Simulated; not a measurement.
# GdTl3 (AuCu3-type structure)

The computed numbers are results of PBEsol, scalar-relativistic (collinear spin) in a plane-wave PAW code at 420 eV, Γ-centred 8×8×8 mesh, 0.05 eV Gaussian smearing. The datasets are the program's generated set soft_2.

```
Gd Tl
1.0
     4.69332    0.00000    0.00000
     0.00000    4.69332    0.00000
     0.00000    0.00000    4.69332
Gd Tl
1 3
Direct
  0.00000 0.00000 0.00000
  0.00000 0.50000 0.50000
  0.50000 0.50000 0.00000
  0.50000 0.00000 0.50000
```

The start was a prototype's sites filled with these elements; the Crystallography Open Database holds the compound in this structure.

Magnetic state: ferromagnetic, site spin moments Gd 6.97 μB.

Cell and atoms are those of this level's equilibrium.

The cell has space group Pm-3m (read at 0.01 Å). In it the stress is 0.00, 0.00, 0.00, 0.00, 0.00, 0.00 GPa and the largest force component 0.000 eV/Å. Each change below starts from this cell, without further relaxation. Stress is in GPa, positive in compression, in the order xx, yy, zz, yz, xz, xy; energies are counted from the cell above and are free energies with the smearing's entropy, which match forces and stress in a metal.

Task: What happens when atom 2 (Tl) is moved by 0.02 Å along z?

Result: The energy changes by 0.7 meV per cell, and the force on it along the shift is -0.067 eV/Å (−F/u = 3.37 eV/Å²). Stress: 0.00, 0.00, 0.00, 0.00, 0.00, 0.00.
| atom | Fx (eV/Å) | Fy | Fz |
| --- | --- | --- | --- |
| Gd1 | 0.000 | 0.000 | 0.043 |
| Tl2 | 0.000 | 0.000 | -0.067 |
| Tl3 | 0.000 | 0.000 | 0.035 |
| Tl4 | 0.000 | 0.000 | -0.010 |

Without a U the 4f levels of Gd lie too near the Fermi level, so their share of the states there, and what hangs on it, is overstated. For elements this heavy, spin–orbit coupling would shift levels and gaps; it isn't included here. Site moments are of spin, integrated over atomic spheres. Only parallel moments were tried, so the real magnetic order may be another.

Time and hardware: of two timed runs behind this (inputs of 4 atoms), the shorter took 59 s of wall time and the longer 68 s, on 4 threads of Arm Neoverse N1. Of these: PBEsol single point, 59 s. Launch command: `dft run input.yaml --threads 4 --pin off --max-ram 4096MiB --backend cpu --events-out ev --progress --plain --runs-dir out`. The hosts were shared, and the program was a development build.
